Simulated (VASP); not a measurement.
A run of VASP 6.6.1 is set up as follows.

File INCAR:

```
SYSTEM = H
ALGO = Fast
EDIFF = 1E-6
ENCUT = 400
ISIF = 2
ISMEAR = 0
ISYM = 0
LASPH = .TRUE.
LCHARG = .FALSE.
LREAL = .FALSE.
LWAVE = .FALSE.
NELM = 60
PREC = Accurate
SIGMA = 0.01
```

Contents of KPOINTS:

```
k-points
0
G
  1 1 1
  0 0 0
```

The input POSCAR:

```
H                                       
1.0
   11.1715072411      0.0000000000      0.0000000000
    0.0000000000     11.6715072411      0.0000000000
    0.0000000000      0.0000000000     12.1715072411
  H             
     2
Selective dynamics
Direct
     0.5029840055999983    0.4878045314999966    0.5275852130999965   F   F   F
     0.4972158830805482    0.5196554777098372    0.4742661171400267   T   T   T
```

Potentials or basis: VASP PAW LDA potentials, release 64 (H).

Command:

```console
$ cat potpaw_LDA.64/H/POTCAR > POTCAR
$ mpirun -np 4 vasp_gam > vasp.out
```

Question: Predict the gap between the frontier levels.

Answer: 10.08 eV.

Question: Predict the largest force.

Answer: 0.531 eV/Å.

Forces on the atoms (eV/Å):
```
H    0.046 -0.262  0.459
H   -0.046  0.262 -0.459
```

A hybrid or GW would open this gap; LDA tends to underestimate it.

Time and hardware: the LDA single point behind this (2 atoms in its input) needed 6 s (wall time) on 4 MPI ranks of AMD EPYC 9R45 (Zen 5). The host was shared with other jobs, which can slow a run.
